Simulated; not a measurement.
input.yaml

```yaml
crystal:
  lattice:
    - [0.0, 1.8093179462, 1.8093179462]
    - [1.8093179462, 0.0, 1.8093179462]
    - [1.8093179462, 1.8093179462, 0.0]
  atoms:
    - { symbol: C, position: [0.5, 0.5, 0.5] }
    - { symbol: C, position: [0.75, 0.75, 0.75] }
hamiltonian:
  xc: pbe
  pseudopotentials:
    kind: paw
    paw:
      C: "pseudopotentials/C.paw"
basis:
  ecutwfc: 420
  fft_grid_basis: typed
kpoints:
  mp_grid: { grid: [13, 13, 13], shift: [0, 0, 0] }
magnetization:
  spin_polarized: false
scf:
  occupations: { method: fermi_dirac, width: 0.05 }
  lower_state_search: "off"
output:
  stress: true
```

and its output:

```
Engine: dft, x86_64-unknown-linux-gnu
Pseudopotentials: kind: paw
Pseudopotential: C, paw, valence charge 4, recommended cutoff 420 eV (normal) 
Functional definition: PBE
  parameter kappa = 0.804
  parameter beta = 0.06672455060314922
  exchange = pbe_x(kappa = kappa, mu = beta*pi^2/3)
  correlation = pbe_c(beta = beta)
Crystal: 2 atoms, lattice volume = 11.846 Å³
Basis set: ecut = 420 eV, 259 PW (Γ)
Bands: 8, of which v1, the nominal top of the filled ones, is band 4 counted from 1 (3 counted from 0)
Symmetry: 48 space group operations
Space group: Fd-3m (ITA 227), of the structure as read, at distance tolerance 2.3e-5 Å
k-points: 84 of 2197
Non-local potential: C, projectors of the file, l = 0: 2, l = 1: 2, l = 2: 1
PAW form: soft (Blöchl's): semilocal exchange-correlation on the pseudo side does not see the compensation charge
PAW one-centre angular grid: C, 110 points (default); XC on 64 Gauss nodes
Initial density: superposition of atomic densities (neutral atoms: chi_scale 0, normalization atom), corrected by the library's trained network
Initial wavefunctions: pseudopotential atomic-orbital guess
Functional: x = pbe(κ = 0.804, μ = 0.2195149727645171), c = pbe(β = 0.06672455060314922)
SCF iter   1: F=—  HF=-501.592624 eV  |F-HF|=—  |Δ(HF+E_count)|=         —  Δρ=2.28e-3  dr2=3.26e-4  ethr=1.77e-3  ⟨swp⟩=4.6  Hψ=4320  notcnv=0
SCF iter   2: F=—  HF=-501.592597 eV  |F-HF|=—  |Δ(HF+E_count)|=   2.70e-5  Δρ=1.12e-3  dr2=7.43e-5  ethr=4.08e-6  ⟨swp⟩=2.2  Hψ=1626  notcnv=0
SCF iter   3: F=—  HF=-501.592611 eV  |F-HF|=—  |Δ(HF+E_count)|=   1.48e-5  Δρ=1.23e-4  dr2=1.11e-6  ethr=9.28e-7  ⟨swp⟩=2.5  Hψ=993  notcnv=0
iter 4 did not close the SCF: its close was put off for the readings that it lacked (scf_convergence_deferred on its scf_iter line)
SCF iter   4: F=-501.592611 eV  HF=-501.592611 eV  |F-HF|=4.24e-8  |Δ(HF+E_count)|=   3.62e-7  Δρ=2.36e-5  dr2=1.04e-8  ethr=1.38e-8  ⟨swp⟩=2.3  Hψ=1014  notcnv=0
iter 5 did not close the SCF: its close was put off for the readings that it lacked (scf_convergence_deferred on its scf_iter line)
SCF iter   5: F=-501.592611 eV  HF=-501.592611 eV  |F-HF|=1.92e-10  |Δ(HF+E_count)|=   4.41e-8  Δρ=1.49e-6  dr2=6.30e-11  ethr=1.30e-10  ⟨swp⟩=2.3  Hψ=979  notcnv=0
SCF iter   6: F=-501.592611 eV  HF=-501.592611 eV  |F-HF|=1.36e-12  |Δ(HF+E_count)|=  2.12e-10  Δρ=2.69e-7  dr2=5.34e-12  ethr=1.00e-12  ⟨swp⟩=1.0  Hψ=2000  notcnv=0
SCF 1 converged in 6 iterations: F = -501.592611 eV  dr2 = 5.34e-12
SCF converged after 6 iterations
Free energy (F): -501.592611 eV
Harris-Foulkes:  -501.592611 eV  (|F-HF|=1.36e-12)
Internal energy: -501.592611 eV  (E = F + TS)
E sigma→0 (E₀):  -501.592611 eV
Fermi energy:    14.551247 eV
--- Per-component energies (eV) ---
  E_band       = 30.653640
  E_kinetic    = 181.600782
  E_local      = -125.571744  (includes V_loc(G=0)·N_el)
  E_nonlocal   = 52.819160
  E_hartree    = 27.381968
  E_xc         = -96.663440
  E_vxc        = -119.947226  (∫ρ·V_xc dr)
  E_paw        = -198.188207  (= ΣΔE_a)
  E_vpaw       = -13.011309  (= ΣTr[D̂ρ^β])
  E_aug_tail   = 0.000020  (compensation charges beyond the density's cutoff)
  E_ewald      = -342.971150
  E_smearing   = -0.000000  (= −TS)
  E_closure    = 0.000000  (closes the sum)
  Σ components = -501.592611   (vs F -501.592611, Δ=0.00e0)
--- Stress (GPa, compression-positive) ---
      -15.799874      -0.000000       0.000000
       -0.000000     -15.799874      -0.000000
        0.000000       0.000000     -15.799874
  P = ⅓ Tr σ = -15.7999 GPa (-157.999 kbar)
```

Launched by

```sh
dft run input.yaml --threads 1 --pin off --max-ram 3584MiB --backend cpu --events-out ev --progress --plain --runs-dir out
```

On 1 thread of Intel(R) Xeon(R) Platinum 8259CL CPU @ 2.50GHz (Skylake/Cascade Lake) (shared host) this took about 1.2 s of wall time and 1.1 s of CPU time.
